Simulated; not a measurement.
What a trial cell of In3GaAs4 relaxes into

Level of theory: DFT PBE, scalar-relativistic, plane waves, PAW. Cutoff 420 eV, Gaussian smearing, Γ-centred meshes. Cell and atoms relax first on a coarse mesh, the cell is then made exact in the group found at 0.06 to 0.08 Å, and last on a converged mesh; the steps can't lower the symmetry of their start. No spin polarisation.

The guess for In3GaAs4 was proposed by analogy with related compounds (R3m, No. 160). Its size is a guess.

Space group R3m:H (No. 160). a = 4.214 Å, b = 4.214 Å, c = 41.290 Å, α = 90.00°, β = 90.00°, γ = 120.00°
```tsv
atom	site	symmetry	x	y	z
In	3a	3m	0.3333	0.6667	0.1667
In	3a	3m	0.6667	0.3333	0.0833
In	3a	3m	0.0000	0.0000	0.2500
Ga	3a	3m	0.0000	0.0000	0.0000
As	3a	3m	0.0000	0.0000	0.1875
As	3a	3m	0.3333	0.6667	0.1042
As	3a	3m	0.6667	0.3333	0.2728
As	3a	3m	0.6667	0.3333	0.0208
```

The zero of energy is the elements' standard structures at the same level; no fitted shifts are applied.

**Question.** What does it relax into?

**Answer.** The symmetry stays R3m (No. 160). The volume per atom grows by 6.4 %, from 26.5 to 28.1 Å³. The shortest distance goes from 2.50 Å (Ga–As) to 2.49 Å (Ga–As). Conventional cell: a = 4.299 Å, c = 42.190 Å. In on its first site has 4 As at 2.65–2.67 Å; In on its second site has 4 As at 2.65–2.68 Å; around In on its third site lie 4 As at 2.65–2.67 Å; Ga is surrounded by 4 As at 2.49–2.59 Å; around As on its first site lie 4 In at 2.65–2.67 Å; 3 more sites not described.

```cif
data_structure
_symmetry_space_group_name_H-M 'R3m:H'
_symmetry_Int_Tables_number 160
_cell_length_a 4.2994
_cell_length_b 4.2994
_cell_length_c 42.1897
_cell_angle_alpha 90.000
_cell_angle_beta 90.000
_cell_angle_gamma 120.000
_cell_volume 675.39
loop_
_atom_site_label
_atom_site_type_symbol
_atom_site_symmetry_multiplicity
_atom_site_Wyckoff_symbol
_atom_site_fract_x
_atom_site_fract_y
_atom_site_fract_z
_atom_site_occupancy
In1 In 3 a 0.33333 0.66667 0.16648 1
In2 In 3 a 0.00000 0.00000 0.25199 1
In3 In 3 a 0.66667 0.33333 0.08102 1
Ga1 Ga 3 a 0.66667 0.33333 0.33325 1
As1 As 3 a 0.66667 0.33333 0.14432 1
As2 As 3 a 0.33333 0.66667 0.22976 1
As3 As 3 a 0.00000 0.00000 0.05894 1
As4 As 3 a 0.00000 0.00000 0.31557 1
```

**Question.** How does it come out in energy, and is it a metal?

**Answer.**

| Property | Result |
| --- | --- |
| Formation energy | −0.25 eV/atom |
| Gap on the 12×12×12 mesh of the 8-atom cell | 0 eV (the bands meet within 0.015 eV) |

The last run used Gaussian smearing of 0.10 eV. The zero gap may come from the functional, which often closes small gaps. The reference form of As is held partly by dispersion forces, which this level lacks. Symmetry constrained the relaxation, so the result can be a saddle point. Another cell of the same search, in I-42m, lies 13 meV/atom lower, so this cell isn't the stable form at this level.

Cost: 3 of the runs behind this (PBE cell relaxation; inputs of 8 atoms) needed 2.5 to 8.4 min of wall time each, on 1 to 4 threads of Arm Neoverse V1. Launch command of the longest: `dft run input.yaml --threads 4 --pin off --max-ram 10240MiB --backend cpu --events-out ev --progress --plain --runs-dir out`. The hosts were shared, and the program was a development build.
